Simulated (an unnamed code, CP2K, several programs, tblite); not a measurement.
Energy against volume for Ba2SeO, ordered on the rocksalt lattice (P4/mmm) with 4 atoms a cell, at fixed shape and fractional coordinates, computed by several methods (PBE and r2SCAN, where shown, with plane waves in the unnamed code); the cell shown is that of r2SCAN. With free coordinates or axes held, a curve is too stiff, and on another method's shape its minimum isn't the method's own volume. Space group P4/mmm (No. 123), tetragonal; a = 4.401 Å, c = 6.235 Å in the conventional setting, 30.19 Å³ an atom. O has 6 Ba at 3.11–3.12 Å; Ba has 4 Se at 3.11 Å and 2 O at 3.12 Å; Se has 6 Ba at 3.11–3.12 Å; Ba has 4 O at 3.11 Å and 2 Se at 3.12 Å. The calculation is spin-unpolarised, and the structure need not be a phase that has been made. Energies count from each curve's lowest point; fits are third-order Birch-Murnaghan.

Space group P4/mmm (No. 123). a = 4.401 Å, b = 4.401 Å, c = 6.235 Å, α = 90.00°, β = 90.00°, γ = 90.00°

| atom | site | symmetry | x | y | z |
| --- | --- | --- | --- | --- | --- |
| O | 1a | 4/mmm | 0.0000 | 0.0000 | 0.0000 |
| Ba | 1b | 4/mmm | 0.0000 | 0.0000 | 0.5000 |
| Se | 1d | 4/mmm | 0.5000 | 0.5000 | 0.5000 |
| Ba | 1c | 4/mmm | 0.5000 | 0.5000 | 0.0000 |

PBE/SZV (CP2K), on the shape of the cell shown:
```tsv
V (Å³/atom)	E (meV/atom)
26.569	543.30
28.381	321.77
30.193	168.18
32.004	65.35
33.816	0.00
```
This method gives a far smaller gap than DFT in a full basis, or none.
The lowest point is an end point, so the minimum isn't bracketed.

PBE/DZVP (CP2K), on the shape of the cell shown:
```csv
V (Å³/atom),E (meV/atom)
26.569,127.25
28.381,41.16
30.193,2.93
32.004,0.00
33.816,22.49
```
V₀ = 31.27 Å³ an atom and B₀ = 44 GPa.

light PBE (260 eV, its own mesh), on the shape of the cell shown:
```csv
V (Å³/atom),E (meV/atom)
27.777,56.35
28.985,25.60
30.193,10.49
31.400,0.00
32.608,8.53
33.816,57.43
```
The points scatter about a smooth fit, as a low cutoff and a light mesh can make them, so no fit is quoted.

GFN2-xTB (tblite), on the shape of the cell shown, as a cluster of 32 atoms at the zone centre:

| V (Å³/atom) | E (meV/atom) |
| --- | --- |
| 26.569 | 0.00 |
| 28.381 | 49.81 |
| 30.193 | 104.00 |
| 32.004 | 158.39 |
| 33.816 | 206.22 |

This method gives a far smaller gap than DFT in a full basis, or none.
The lowest point is an end point, so the minimum isn't bracketed.

PBE, on the shape of its own relaxed cell:
```
V (Å³/atom)  E (meV/atom)
     28.622         17.12
     29.535          4.14
     30.448          0.00
     31.362          3.35
     32.275         13.08
```
V₀ = 30.47 Å³ an atom and B₀ = 44 GPa.

Spin-orbit coupling is left out.

Wall-clock times, where recorded: PBE single point in the unnamed code (11 runs, 4 atoms), 0.65 to 3.8 s each on 2 threads. They ran on Arm Neoverse V1. Each time covers all that its run computed. The hosts were shared, so the times are rough. The unnamed code was a development build.
